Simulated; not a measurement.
Theory: DFT PBE, scalar-relativistic, plane waves, PAW. All cells share a 420 eV cutoff and Γ-centred k meshes spaced at most about 0.3 Å⁻¹ (about 0.25 or finer for metals, 2π included). Collinear spin in cells that started with moments and kept them past the coarse steps, no spin elsewhere.

These are static total energies at zero pressure.

Compare these two cells of Al2Ru3, each relaxed at this level.

A. (no spin)

```xyz
5
Lattice="4.2401 0.0000 0.0000 -2.1200 3.6720 0.0000 0.0000 0.0000 5.0431" Properties=species:S:1:pos:R:3 pbc="T T T"
Al    0.0000    0.0000    0.0000
Al    0.0000    2.4480    2.5216
Ru    2.1200    1.2240    1.1826
Ru    2.1200    1.2240    3.8605
Ru    0.0000    0.0000    2.5216
```

B. (site moments Ru 0.7 μB)

```xyz
5
Lattice="2.7661 0.0000 0.0000 0.0000 2.7661 0.0000 0.0000 0.0000 9.6501" Properties=species:S:1:pos:R:3 pbc="T T T"
Al    1.3831    0.0000    2.1579
Al    0.0000    1.3831    7.4923
Ru    0.0000    0.0000    0.0000
Ru    1.3831    0.0000    5.6821
Ru    0.0000    1.3831    3.9680
```

Question: Which would you expect to be lower, and how large is the difference?

Answer: B is lower, by 62 meV/atom. A has space group P-6m2 (No. 187), 15.7 Å³/atom and no gap on its mesh; B has space group P-4m2 (No. 115), 14.8 Å³/atom and no gap. Counting all near atoms (those within 1.25 times the shortest distance at each site; a plus sign parts nearer from farther groups; a slash parts the counts of unlike sites), A has Al 8/3+6, Ru 1+10/5+6 and B has Al 10, Ru 8/12. Their magnetic states differ too, which can make part of the margin. The denser one is the lower, and pressure would at first widen the difference. In A, around Al on its first site lie 2 Ru at 2.52 Å and 6 Ru at 2.72 Å; around Al on its second site lie 3 Ru at 2.45 Å and 6 Ru at 2.79 Å; around Ru on a site of symmetry 3m lie 1 Ru at 2.37 Å, 4 Ru at 2.68–2.79 Å and 6 Al at 2.72–2.79 Å; 1 more site not described. In B, around Al lie 6 Ru at 2.56–2.67 Å and 4 Al at 2.77 Å; Ru on a site of symmetry -4m2 is surrounded by 4 Al at 2.56 Å and 4 Ru at 2.77 Å; around Ru on a site of symmetry 2mm lie 4 Ru at 2.60 Å, 4 Al at 2.67 Å and 4 Ru at 2.77 Å. Both come from invented guesses.

Another magnetic order may lie lower. Cells relaxed within their symmetry can be saddle points.

The 62 meV/atom preference for B probably reflects how evenly each cell packs its atoms. A is the roomier structure, yet it contains a Ru–Ru contact of 2.37 Å, well below the spacing in elemental ruthenium, and Al–Ru contacts down to 2.45 Å. Such compression costs overlap repulsion that the extra volume elsewhere does not recover. B spreads its contacts over a narrower range, which suits delocalised Ru d states mixing with Al s and p states. The number of unlike neighbours does not explain the order, since Al has more Ru neighbours in A.

The Ru moment in B is unusual, as elemental ruthenium is not magnetically ordered. It suggests a high d density of states at the Fermi level in this particular packing, though semilocal functionals can exaggerate weak itinerant magnetism by missing spin fluctuations. The comparison ranks these two cells only and does not show that B would resist decomposition into RuAl and ruthenium.

Timing: of two of the runs behind this (PBE cell relaxation; inputs of 5 atoms), the shorter took 2.8 min of wall time and the longer 6.7 min, on one thread of Arm Neoverse V1. Launch command: `dft run input.yaml --threads 1 --pin off --max-ram 2560MiB --backend cpu --events-out ev --progress --plain --runs-dir out`. The hosts were shared with other jobs. The program was a development build.
